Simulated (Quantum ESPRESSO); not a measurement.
# TaTe (Pm-3m) in Quantum ESPRESSO: notebook, part 2 of 2

Quantum ESPRESSO 7.5. The steps go on from the part before.

### 3 Phonons, PBEsol

The input, pw.in:

```
&CONTROL
  calculation = 'scf'
  prefix = 'pwscf'
  outdir = './tmp'
  pseudo_dir = './pseudo'
  tprnfor = .true.
  tstress = .true.
  disk_io = 'low'
/
&SYSTEM
  ibrav = 0
  A = 3.61694559
  nat = 2
  ntyp = 2
  ecutwfc = 80
  nbnd = 22
  occupations = 'smearing'
  smearing = 'fd'
  degauss = 0.00367493
/
&ELECTRONS
  conv_thr = 4d-10
  electron_maxstep = 120
  mixing_beta = 0.5
/
ATOMIC_SPECIES
Ta   180.9479 Ta.upf
Te   127.6000 Te.upf
CELL_PARAMETERS alat
   1.0000000000    0.0000000000    0.0000000000
   0.0000000000    1.0000000000    0.0000000000
   0.0000000000    0.0000000000    1.0000000000
ATOMIC_POSITIONS alat
Ta     0.0000000000    0.0000000000    0.0000000000
Te     0.5000000000    0.5000000000    0.5000000000
K_POINTS automatic
6 6 6 1 1 1
```

The input, relax.in:

```
&CONTROL
  calculation = 'vc-relax'
  prefix = 'pwscf'
  outdir = './tmp'
  pseudo_dir = './pseudo'
  tprnfor = .true.
  tstress = .true.
  disk_io = 'low'
  nstep = 40
  forc_conv_thr = 0.0001
  etot_conv_thr = 1d-06
/
&SYSTEM
  ibrav = 0
  A = 3.61694559
  nat = 2
  ntyp = 2
  ecutwfc = 80
  nbnd = 22
  occupations = 'smearing'
  smearing = 'fd'
  degauss = 0.00367493
/
&ELECTRONS
  conv_thr = 4d-10
  electron_maxstep = 120
  mixing_beta = 0.5
/
&IONS
  ion_dynamics = 'bfgs'
/
&CELL
  cell_dynamics = 'bfgs'
  press = 0
  press_conv_thr = 0.2
/
ATOMIC_SPECIES
Ta   180.9479 Ta.upf
Te   127.6000 Te.upf
CELL_PARAMETERS alat
   1.0000000000    0.0000000000    0.0000000000
   0.0000000000    1.0000000000    0.0000000000
   0.0000000000    0.0000000000    1.0000000000
ATOMIC_POSITIONS alat
Ta     0.0000000000    0.0000000000    0.0000000000
Te     0.5000000000    0.5000000000    0.5000000000
K_POINTS automatic
6 6 6 1 1 1
```

The input, scf2.in:

```
&CONTROL
  calculation = 'scf'
  prefix = 'pwscf'
  outdir = './tmp'
  pseudo_dir = './pseudo'
  tprnfor = .true.
  tstress = .true.
  disk_io = 'low'
/
&SYSTEM
  ibrav = 0
  A = 3.38460781
  nat = 2
  ntyp = 2
  ecutwfc = 80
  nbnd = 22
  occupations = 'smearing'
  smearing = 'fd'
  degauss = 0.00367493
/
&ELECTRONS
  conv_thr = 1d-13
  electron_maxstep = 120
  mixing_beta = 0.5
  startingpot = 'file'
  startingwfc = 'file'
/
ATOMIC_SPECIES
Ta   180.9479 Ta.upf
Te   127.6000 Te.upf
CELL_PARAMETERS alat
   1.0000000008    0.0000000000    0.0000000000
   0.0000000000    1.0000000008    0.0000000000
   0.0000000000    0.0000000000    1.0000000008
ATOMIC_POSITIONS alat
Ta     0.0000000000    0.0000000000    0.0000000000
Te     0.5000000004    0.5000000004    0.5000000004
K_POINTS automatic
6 6 6 1 1 1
```

The input, ph.in:

```
phonons of TaTe
&INPUTPH
  prefix = 'pwscf'
  outdir = './tmp'
  tr2_ph = 1d-18
  fildyn = 'dyn'
  niter_ph = 90
  alpha_mix(1) = 0.4
/
0.5000000000 0.5000000000 0.0000000000
```

Potentials or basis: PseudoDojo 0.4.1 SR PBEsol standard.

Run with:

```sh
$ OMP_NUM_THREADS=1 pw.x -in pw.in > pw.out
$ OMP_NUM_THREADS=1 pw.x -in relax.in > relax.out
$ OMP_NUM_THREADS=1 pw.x -in scf2.in > scf2.out
$ OMP_NUM_THREADS=1 ph.x -in ph.in > ph.out
```

pw.out:

```text
This program is part of the open-source Quantum ESPRESSO suite
     for quantum simulation of materials; please cite
[... 9 lines left out ...]
     --------------------
     sticks:   dense  smooth     PW     G-vecs:    dense   smooth      PW
     Sum        1201    1201    349                31031    31031    4801

     Using Slab Decomposition

     bravais-lattice index     =            0
     lattice parameter (alat)  =       6.8350  a.u.
     unit-cell volume          =     319.3174 (a.u.)^3
     number of atoms/cell      =            2
     number of atomic types    =            2
     number of electrons       =        29.00
     number of Kohn-Sham states=           22
     kinetic-energy cutoff     =      80.0000  Ry
     charge density cutoff     =     320.0000  Ry
     scf convergence threshold =      4.0E-10
     mixing beta               =       0.5000
     number of iterations used =            8  plain     mixing
     Exchange-correlation= PBESOL
                           (   1   4  10   8   0   0   0)

     celldm(1)=   6.835037  celldm(2)=   0.000000  celldm(3)=   0.000000
     celldm(4)=   0.000000  celldm(5)=   0.000000  celldm(6)=   0.000000

     crystal axes: (cart. coord. in units of alat)
               a(1) = (   1.000000   0.000000   0.000000 )
               a(2) = (   0.000000   1.000000   0.000000 )
               a(3) = (   0.000000   0.000000   1.000000 )

     reciprocal axes: (cart. coord. in units 2 pi/alat)
               b(1) = (  1.000000  0.000000  0.000000 )
               b(2) = (  0.000000  1.000000  0.000000 )
               b(3) = (  0.000000  0.000000  1.000000 )

     PseudoPot. # 1 for Ta read from file:
     Ta.upf
     Pseudo is Norm-conserving + core correction, Zval = 13.0
     Generated using ONCVPSP code by D. R. Hamann
     Using radial grid of 1432 points,  8 beta functions with:
                l(1) =   0
                l(2) =   0
                l(3) =   1
                l(4) =   1
                l(5) =   2
                l(6) =   2
                l(7) =   3
                l(8) =   3

     PseudoPot. # 2 for Te read from file:
     Te.upf
     Pseudo is Norm-conserving + core correction, Zval = 16.0
     Generated using ONCVPSP code by D. R. Hamann
     Using radial grid of 1294 points,  6 beta functions with:
                l(1) =   0
                l(2) =   0
                l(3) =   1
                l(4) =   1
                l(5) =   2
                l(6) =   2

     atomic species   valence    mass     pseudopotential
     Ta               13.00   180.94790     Ta( 1.00)
     Te               16.00   127.60000     Te( 1.00)

     48 Sym. Ops., with inversion, found

   Cartesian axes

     site n.     atom                  positions (alat units)
         1        Ta     tau(   1) = (   0.0000000   0.0000000   0.0000000  )
         2        Te     tau(   2) = (   0.5000000   0.5000000   0.5000000  )

     number of k points=    10  Fermi-Dirac smearing, width (Ry)=  0.0037
                       cart. coord. in units 2pi/alat
        k(    1) = (   0.0833333   0.0833333   0.0833333), wk =   0.0740741
        k(    2) = (   0.0833333   0.0833333   0.2500000), wk =   0.2222222
        k(    3) = (   0.0833333   0.0833333   0.4166667), wk =   0.2222222
        k(    4) = (   0.0833333   0.2500000   0.2500000), wk =   0.2222222
        k(    5) = (   0.0833333   0.2500000   0.4166667), wk =   0.4444444
        k(    6) = (   0.0833333   0.4166667   0.4166667), wk =   0.2222222
        k(    7) = (   0.2500000   0.2500000   0.2500000), wk =   0.0740741
        k(    8) = (   0.2500000   0.2500000   0.4166667), wk =   0.2222222
        k(    9) = (   0.2500000   0.4166667   0.4166667), wk =   0.2222222
        k(   10) = (   0.4166667   0.4166667   0.4166667), wk =   0.0740741

     Dense  grid:    31031 G-vectors     FFT dimensions: (  40,  40,  40)

     Initial potential from superposition of free atoms

     starting charge      28.9990, renormalised to      29.0000
     Starting wfcs are   19 randomized atomic wfcs +    3 random wfcs

     Self-consistent Calculation

     iteration #  1     ecut=    80.00 Ry     beta= 0.50
     Davidson diagonalization with overlap
     ethr =  1.00E-02,  avg # of iterations =  3.1

     Threshold (ethr) on eigenvalues was too large:
     Diagonalizing with lowered threshold

     Davidson diagonalization with overlap
     ethr =  9.18E-05,  avg # of iterations =  3.0

     total energy              =    -339.45191528 Ry
     estimated scf accuracy    <       0.02853215 Ry

     iteration #  2     ecut=    80.00 Ry     beta= 0.50
     Davidson diagonalization with overlap
     ethr =  9.84E-05,  avg # of iterations =  2.0
[... 36 lines left out ...]
     total energy              =    -339.45549976 Ry
     estimated scf accuracy    <          4.4E-09 Ry

     iteration #  8     ecut=    80.00 Ry     beta= 0.50
     Davidson diagonalization with overlap
     ethr =  1.50E-11,  avg # of iterations =  2.5

     End of self-consistent calculation

          k = 0.0833 0.0833 0.0833 (  3839 PWs)   bands (ev):

   -54.2218 -22.8716 -22.8716 -22.8573 -22.8569 -22.8569 -20.5616 -20.5615
   -20.5615   1.2181  11.8710  11.9045  11.9045  13.8183  13.8183  15.7068
    15.9193  15.9193  17.3390  22.4944  22.4944  25.0028

          k = 0.0833 0.0833 0.2500 (  3870 PWs)   bands (ev):

   -54.2210 -22.8714 -22.8655 -22.8599 -22.8596 -22.8567 -20.5938 -20.5575
   -20.5567   1.7051   9.4327  11.9316  12.1501  13.3923  14.8578  15.4684
    16.5146  17.0227  18.9958  21.1123  22.4013  23.9114
[... 43 lines left out ...]
          k = 0.4167 0.4167 0.4167 (  3855 PWs)   bands (ev):

   -54.2172 -22.8682 -22.8682 -22.8668 -22.8521 -22.8521 -20.6065 -20.6041
   -20.6041   3.8890   9.2308   9.2308   9.6166  14.6797  15.4235  15.4235
    17.7547  17.7547  18.4087  19.3306  19.3306  20.6063

     the Fermi energy is    14.8412 ev

!    total energy              =    -339.45549976 Ry
     estimated scf accuracy    <          1.8E-10 Ry
     smearing contrib. (-TS)   =      -0.00318817 Ry
     internal energy E=F+TS    =    -339.45231158 Ry

     The total energy is F=E-TS. E is the sum of the following terms:
     one-electron contribution =     -96.84219004 Ry
     hartree contribution      =      60.61705812 Ry
     xc contribution           =     -77.99695947 Ry
     ewald contribution        =    -225.23022019 Ry

     convergence has been achieved in   8 iterations

     Forces acting on atoms (cartesian axes, Ry/au):

     atom    1 type  1   force =     0.00000000    0.00000000    0.00000000
     atom    2 type  2   force =     0.00000000    0.00000000    0.00000000

     Total force =     0.000000     Total SCF correction =     0.000000

     Computing stress (Cartesian axis) and pressure

          total   stress  (Ry/bohr**3)                   (kbar)     P=     -195.94
  -0.00133198   0.00000000   0.00000000         -195.94        0.00        0.00
   0.00000000  -0.00133198   0.00000000            0.00     -195.94        0.00
   0.00000000   0.00000000  -0.00133198            0.00        0.00     -195.94

=------------------------------------------------------------------------------=
   JOB DONE.
=------------------------------------------------------------------------------=
```

It took 7.9 min on 1 thread of Arm Neoverse V1, shared host; peak memory 0.09 GiB.

What came out:

```
Free energy                                 : -4619.1601 eV
Relaxed volume                              : 19.39 Å³/atom
Relaxed cell                                : a = 3.385 Å, b = 3.385 Å, c = 3.385 Å, α = 90.00°, β = 90.00°, γ = 90.00°
Space group after relaxing (to 0.05 Å)      : Pm-3m (No. 221)
Pressure after relaxing                     : 0.0 GPa
Band gap on the k mesh                      : none (metal or under the smearing width)
Highest phonon frequency at the q point run : 157 cm⁻¹
Most unstable mode                          : 99i cm⁻¹
```

The path:
| step | energy change (eV) | largest force (eV/Å) | pressure (GPa) | volume (Å³) |
| --- | --- | --- | --- | --- |
| 1 | 0.0000 | 0.0000 | -19.59 | 47.32 |
| 2 | -0.4671 | 0.0000 | -12.25 | 42.75 |
| 3 | -0.5818 | 0.0000 | 8.99 | 36.84 |
| 4 | -0.6320 | 0.0000 | -1.41 | 39.13 |
| 5 | -0.6336 | 0.0000 | -0.12 | 38.80 |
| 6 | -0.6336 | 0.0000 | 0.00 | 38.77 |

Final structure:
```xyz
2
Lattice="3.3846 0.0000 0.0000 0.0000 3.3846 0.0000 0.0000 0.0000 3.3846" Properties=species:S:1:pos:R:3 pbc="T T T"
Ta    0.0000    0.0000    0.0000
Te    1.6923    1.6923    1.6923
```

Phonon frequencies in cm⁻¹ (negative: imaginary):
| q point | frequencies |
| --- | --- |
| (0.500, 0.500, 0.000) | -99 -99 -70 76 157 157 |

Phonon modes at q = (0.500, 0.500, 0.000) in reciprocal lattice units:
| mode | symmetry | cm⁻¹ |
| --- | --- | --- |
| 1 | E_u | -99 |
| 2 | E_u | -99 |
| 3 | A_2u | -70 |
| 4 | B_1u | 76 |
| 5 | E_u | 157 |
| 6 | E_u | 157 |

Caveat: the mesh is thin for the phonons of a metal; some modes are imaginary; the volume moved by over 15 % at a fixed basis, so the end points are rough.

### 4 Phonons, PBEsol

pw.in is that of step 3.

relax.in is that of step 3.

scf2.in is that of step 3.

ph.in: that of step 3 with these lines changed.

```diff
@@ -9,2 +9,2 @@
 /
-0.5000000000 0.5000000000 0.0000000000
+0.5000000000 0.5000000000 0.5000000000
```

Potentials or basis: PseudoDojo 0.4.1 SR PBEsol standard.

Run with:

```sh
$ OMP_NUM_THREADS=1 pw.x -in pw.in > pw.out
$ OMP_NUM_THREADS=1 pw.x -in relax.in > relax.out
$ OMP_NUM_THREADS=1 pw.x -in scf2.in > scf2.out
$ OMP_NUM_THREADS=1 ph.x -in ph.in > ph.out
```

pw.out:

```text
This program is part of the open-source Quantum ESPRESSO suite
     for quantum simulation of materials; please cite
[... 9 lines left out ...]
     --------------------
     sticks:   dense  smooth     PW     G-vecs:    dense   smooth      PW
     Sum        1201    1201    349                31031    31031    4801

     Using Slab Decomposition

     bravais-lattice index     =            0
     lattice parameter (alat)  =       6.8350  a.u.
     unit-cell volume          =     319.3174 (a.u.)^3
     number of atoms/cell      =            2
     number of atomic types    =            2
     number of electrons       =        29.00
     number of Kohn-Sham states=           22
     kinetic-energy cutoff     =      80.0000  Ry
     charge density cutoff     =     320.0000  Ry
     scf convergence threshold =      4.0E-10
     mixing beta               =       0.5000
     number of iterations used =            8  plain     mixing
     Exchange-correlation= PBESOL
                           (   1   4  10   8   0   0   0)

     celldm(1)=   6.835037  celldm(2)=   0.000000  celldm(3)=   0.000000
     celldm(4)=   0.000000  celldm(5)=   0.000000  celldm(6)=   0.000000

     crystal axes: (cart. coord. in units of alat)
               a(1) = (   1.000000   0.000000   0.000000 )
               a(2) = (   0.000000   1.000000   0.000000 )
               a(3) = (   0.000000   0.000000   1.000000 )

     reciprocal axes: (cart. coord. in units 2 pi/alat)
               b(1) = (  1.000000  0.000000  0.000000 )
[... 53 lines left out ...]

     Dense  grid:    31031 G-vectors     FFT dimensions: (  40,  40,  40)

     Initial potential from superposition of free atoms

     starting charge      28.9990, renormalised to      29.0000
     Starting wfcs are   19 randomized atomic wfcs +    3 random wfcs

     Self-consistent Calculation

     iteration #  1     ecut=    80.00 Ry     beta= 0.50
     Davidson diagonalization with overlap
     ethr =  1.00E-02,  avg # of iterations =  3.1

     Threshold (ethr) on eigenvalues was too large:
     Diagonalizing with lowered threshold

     Davidson diagonalization with overlap
     ethr =  9.18E-05,  avg # of iterations =  3.0

     total energy              =    -339.45191528 Ry
     estimated scf accuracy    <       0.02853215 Ry
[... 43 lines left out ...]
     iteration #  8     ecut=    80.00 Ry     beta= 0.50
     Davidson diagonalization with overlap
     ethr =  1.50E-11,  avg # of iterations =  2.5

     End of self-consistent calculation

          k = 0.0833 0.0833 0.0833 (  3839 PWs)   bands (ev):

   -54.2218 -22.8716 -22.8716 -22.8573 -22.8569 -22.8569 -20.5616 -20.5615
   -20.5615   1.2181  11.8710  11.9045  11.9045  13.8183  13.8183  15.7068
    15.9193  15.9193  17.3390  22.4944  22.4944  25.0028
[... 51 lines left out ...]
   -54.2172 -22.8682 -22.8682 -22.8668 -22.8521 -22.8521 -20.6065 -20.6041
   -20.6041   3.8890   9.2308   9.2308   9.6166  14.6797  15.4235  15.4235
    17.7547  17.7547  18.4087  19.3306  19.3306  20.6063

     the Fermi energy is    14.8412 ev

!    total energy              =    -339.45549976 Ry
     estimated scf accuracy    <          1.8E-10 Ry
     smearing contrib. (-TS)   =      -0.00318817 Ry
     internal energy E=F+TS    =    -339.45231158 Ry

     The total energy is F=E-TS. E is the sum of the following terms:
     one-electron contribution =     -96.84219004 Ry
     hartree contribution      =      60.61705812 Ry
     xc contribution           =     -77.99695947 Ry
     ewald contribution        =    -225.23022019 Ry

     convergence has been achieved in   8 iterations

     Forces acting on atoms (cartesian axes, Ry/au):

     atom    1 type  1   force =     0.00000000    0.00000000    0.00000000
     atom    2 type  2   force =     0.00000000    0.00000000    0.00000000

     Total force =     0.000000     Total SCF correction =     0.000000

     Computing stress (Cartesian axis) and pressure

          total   stress  (Ry/bohr**3)                   (kbar)     P=     -195.94
  -0.00133198   0.00000000   0.00000000         -195.94        0.00        0.00
   0.00000000  -0.00133198   0.00000000            0.00     -195.94        0.00
   0.00000000   0.00000000  -0.00133198            0.00        0.00     -195.94

=------------------------------------------------------------------------------=
   JOB DONE.
=------------------------------------------------------------------------------=
```

scf2.out:

```text
This program is part of the open-source Quantum ESPRESSO suite
     for quantum simulation of materials; please cite
[... 9 lines left out ...]
     --------------------
     sticks:   dense  smooth     PW     G-vecs:    dense   smooth      PW
     Sum        1041    1041    293                25341    25341    3911
[... 201 lines left out ...]
  -0.00000020   0.00000000   0.00000000           -0.03        0.00        0.00
   0.00000000  -0.00000020   0.00000000            0.00       -0.03        0.00
   0.00000000   0.00000000  -0.00000020            0.00        0.00       -0.03

=------------------------------------------------------------------------------=
   JOB DONE.
=------------------------------------------------------------------------------=
```

It took 5 min on 1 thread of Arm Neoverse V1, shared host; peak memory 0.09 GiB.

What came out:

```yaml
Free_energy: -4619.1601 eV
Relaxed_volume: 19.39 Å³/atom
Relaxed_cell: a = 3.385 Å, b = 3.385 Å, c = 3.385 Å, α = 90.00°, β = 90.00°, γ = 90.00°
Space_group_after_relaxing_to_0.05_Å: Pm-3m (No. 221)
Pressure_after_relaxing: 0.0 GPa
Band_gap_on_the_k_mesh: none (metal or under the smearing width)
Highest_phonon_frequency_at_the_q_point_run: 156 cm⁻¹
```

The path:
| step | energy change (eV) | largest force (eV/Å) | pressure (GPa) | volume (Å³) |
| --- | --- | --- | --- | --- |
| 1 | 0.0000 | 0.0000 | -19.59 | 47.32 |
| 2 | -0.4671 | 0.0000 | -12.25 | 42.75 |
| 3 | -0.5818 | 0.0000 | 8.99 | 36.84 |
| 4 | -0.6320 | 0.0000 | -1.41 | 39.13 |
| 5 | -0.6336 | 0.0000 | -0.12 | 38.80 |
| 6 | -0.6336 | 0.0000 | 0.00 | 38.77 |

Final structure:
```
Ta Te
1.0
     3.38461    0.00000    0.00000
     0.00000    3.38461    0.00000
     0.00000    0.00000    3.38461
Ta Te
1 1
Cartesian
  0.0000 0.0000 0.0000
  1.6923 1.6923 1.6923
```

Levels at points of the mesh, in eV from the Fermi level:
```csv
k point,band 12,band 13,band 14,band 15,band 16,band 17
"(0.08, 0.08, 0.08)",-3.63,-3.04,-1.15,-1.15,1.46,1.46
```

Phonon frequencies in cm⁻¹ (negative: imaginary):
```tsv
q point	frequencies
(0.500, 0.500, 0.500)	77 77 77 156 156 156
```

Phonon modes at q = (0.500, 0.500, 0.500) in reciprocal lattice units:
| mode | symmetry | cm⁻¹ |
| --- | --- | --- |
| 1 | T_1u | 77 |
| 2 | T_1u | 77 |
| 3 | T_1u | 77 |
| 4 | T_2g | 156 |
| 5 | T_2g | 156 |
| 6 | T_2g | 156 |

Caveat: the mesh is thin for the phonons of a metal; the volume moved by over 15 % at a fixed basis, so the end points are rough.
